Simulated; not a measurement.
## Calculated ¹⁷O NMR of the central transition for MgH12SO9

Cell: a refined structure from the COD, ions relaxed with PBE at fixed cell.

```
Mg H S O
1.0
     4.40135    2.54112    3.01841
    -4.40135    2.54112    3.01841
     0.00000   -5.08224    3.01841
Mg H S O
1 12 1 9
Direct
  0.00256 0.00256 0.00256
  0.81173 0.62594 0.19721
  0.19721 0.81173 0.62594
  0.62594 0.19721 0.81173
  0.72640 0.59187 0.93190
  0.93190 0.72640 0.59187
  0.59187 0.93190 0.72640
  0.05073 0.46099 0.97554
  0.97554 0.05073 0.46099
  0.46099 0.97554 0.05073
  0.26403 0.37310 0.86224
  0.86224 0.26403 0.37310
  0.37310 0.86224 0.26403
  0.49674 0.49674 0.49674
  0.74950 0.51840 0.44026
  0.44026 0.74950 0.51840
  0.51840 0.44026 0.74950
  0.85928 0.66427 0.04740
  0.04740 0.85928 0.66427
  0.66427 0.04740 0.85928
  0.12032 0.32247 0.92448
  0.92448 0.12032 0.32247
  0.32247 0.92448 0.12032
```

Atom numbers follow the list; atoms alike are taken as one site, whose name carries the number of the first.

The numbers come from a DFT calculation (PBE, plane waves and PAW (field gradients read without the response of the frozen cores, which leaves them typically 4 to 6 % off), scalar-relativistic, 420 eV cutoff, Γ-centred 4×4×4 k-points, Fermi–Dirac smearing 0.02 eV).

¹⁷O has I = 5/2 and Q = -25.58 mb (Pyykkö 2018); at 14.1 T its Larmor frequency is ν₀ = 81.4 MHz. Only the quadrupole interaction is simulated: positions count from each site's isotropic chemical shift, and shift anisotropy, dipolar and J coupling are left out.

Simulated pattern of one O site (static powder, Gaussian broadening 3 kHz):

offset (kHz), height and a bar:
```
   -36.00          1 
   -33.59         15 ####
   -31.17         36 ###########
   -28.76         40 ############
   -26.34         42 #############
   -23.93         45 #############
   -21.52         48 ##############
   -19.10         51 ###############
   -16.69         55 ################
   -14.27         60 ##################
   -11.86         67 ####################
    -9.45         80 ########################
    -7.03        100 ##############################
    -4.62         97 #############################
    -2.21         87 ##########################
     0.21         85 ##########################
     2.62         87 ##########################
     5.04         98 #############################
     7.45         67 ####################
     9.86         44 #############
    12.28         38 ###########
    14.69         32 ##########
    17.11         13 ####
    19.52          1
```

(1) Which |C_Q| and η does the pattern imply?

Answers

(1) The pattern spans 49.9 kHz before broadening and its centre of gravity is at -6.84 kHz, which fixes P_Q; the places of the horns and steps fix η. That gives P_Q = 9.64 MHz, |C_Q| = 8.97 MHz and η = 0.68, the values that the calculation gives site O21 (2 H at 0.99 Å, 1 Mg at 2.06 Å). The other sites have |C_Q| = 7.84, 7.25 MHz. The sign of C_Q can't be read from the pattern.

At O21 V_zz stands upright on the plane through its three neighbours (within 5°).

Hardware: 1 thread of Intel Xeon 6975P-C (Granite Rapids) (x86_64; 48 cores open to the job, memory cap 2.5 GiB, no GPU), a shared host with a load of 0.5 a core. Wall time 15 s, CPU time 15 s, peak memory 0.5 GiB.
